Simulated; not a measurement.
This HfSn3Se8 structure is the end of a relaxation. The cell was found from a structure generator's guess, not taken from experiment.

These are results of DFT PBE, scalar-relativistic, plane waves, PAW, not measurements. Cutoff 420 eV, Γ-centred mesh, Gaussian smearing, no spin polarisation.

```
Hf Sn Se
1.0
     6.67916   -3.85594    0.00000
     6.67916    3.85594    0.00000
    -6.67030    0.00000    7.11021
Hf Sn Se
1 3 8
Direct
  0.00000 0.00000 0.00000
  0.50000 0.00000 0.00000
  0.00000 0.50000 0.00000
  0.50000 0.50000 0.00000
  0.78448 0.27649 0.22502
  0.27632 0.27632 0.22463
  0.77783 0.77783 0.22273
  0.27649 0.78448 0.22502
  0.21552 0.72351 0.77498
  0.72367 0.72367 0.77537
  0.22217 0.22217 0.77727
  0.72351 0.21552 0.77498
```

Formation energies are uncorrected and refer to the elements' standard structures at the same level. The references include grey tin.

(1) What space group does it have?

(2) How far does it lie from the elements in energy?

(3) Is it a metal?

## Answers

(1) C2/m (No. 12), with Hf and Sn ordered on cadmium iodide sites. Conventional cell: a = 13.358 Å, b = 7.712 Å, c = 9.749 Å, β = 133.2°. Around Hf lie 6 Se at 2.71 Å; Sn on a site of symmetry -1 is surrounded by 6 Se at 2.73–2.76 Å; Sn on a site of symmetry 2/m has 6 Se at 2.73–2.76 Å; around Se on a site of symmetry 1 lie 1 Hf at 2.71 Å and 2 Sn at 2.76 Å; 2 more sites not described.

(2) −0.549 eV/atom. A negative formation energy is needed for stability but isn't enough: competing phases decide.

(3) No, the gap on the 6×6×6 mesh is 0.25 eV.

The last run used a 6×6×6 mesh for its 12-atom cell and Gaussian smearing of 0.01 eV. No dispersion correction is applied, so the spacing and binding between layers, chains or molecules are poorly described. Spin–orbit coupling, which can matter for Hf, is left out. Kohn–Sham gaps at this level usually fall short of measured ones. The reference form of Se is held partly by dispersion forces, which this level lacks. Small gaps are read on the mesh alone, and bands can cross between its points. A later test with randomly moved atoms came back to the same energy, though modes that don't fit the test's cell weren't probed.

Wall times with 12 atoms in the input, where recorded: PBE single point, 9.5 s; PBE cell relaxation, 60 s. They ran on 4 threads of Intel Xeon 6975P-C (Granite Rapids). Launch command: `dft run input.yaml --threads 4 --pin off --max-ram 8192MiB --backend cpu --events-out ev --progress --plain --runs-dir out`. This isn't a like-for-like benchmark. The hosts were shared, and the program was a development build.
